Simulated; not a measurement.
Computed with an electronic-structure code, DFT PBE, scalar-relativistic, plane waves, PAW. Settings of the last relaxation (8-atom cell): 420 eV, 6×4×6 k points, Gaussian smearing of 0.02 eV, no spin polarisation.

The zero of energy is the elements' standard structures at the same level; no fitted shifts are applied.

Q: Find a candidate orthorhombic semiconductor with formula Al3GaSb4, with a gap near 0.7 eV, a formation energy near −0.17 eV/atom and a density near 4.40 g/cm³, in a cell of 8 atoms.

A: Al3GaSb4, space group Pmm2 (No. 25). Al on a site of symmetry m is surrounded by 4 Sb at 2.69–2.70 Å; Al on a site of symmetry mm2 has 4 Sb at 2.69–2.70 Å; Ga has 4 Sb at 2.69 Å; around Sb on a site of symmetry m lie 1 Ga at 2.69 Å and 3 Al at 2.69–2.70 Å; 2 more sites not described.

```
CELL_PARAMETERS angstrom
4.40517 0.00000 0.00000
0.00000 8.80197 0.00000
0.00000 0.00000 6.21326
ATOMIC_POSITIONS crystal
Al 0.50000 0.24964 0.49993
Al 0.00000 0.50000 0.99958
Al 0.50000 0.75036 0.49993
Ga 0.00000 0.00000 0.00011
Sb 0.00000 0.24980 0.25013
Sb 0.50000 0.50000 0.74965
Sb 0.00000 0.75020 0.25013
Sb 0.50000 0.00000 0.75054
```

- Volume per atom: 30.11 Å³
- Density: 4.40 g/cm³
- Energy over the elements: −0.168 eV/atom
- Gap on the 6×4×6 mesh of the 8-atom cell: 0.71 eV

It was reached by relaxing an invented guess, and it needn't be the stable form of this composition. The answer needn't be unique; the calculation gave this one.

Spin–orbit coupling, which can matter for Sb, is left out. Kohn–Sham gaps at this level usually fall short of measured ones. The missing spin–orbit coupling can work the other way here. A structure relaxed within its symmetry needn't be a true minimum.

Wall times with 8 atoms in the input, where recorded: PBE single point, 25 s; PBE cell relaxation (2 runs), 3 to 7.2 min each. They ran on one thread of Intel Xeon at 2.5 GHz (Skylake/Cascade Lake). Launch command: `dft run input.yaml --threads 1 --pin off --max-ram 2560MiB --backend cpu --events-out ev --progress --plain --runs-dir out`. This isn't a like-for-like benchmark. The hosts were shared with other jobs. The program was a development build.
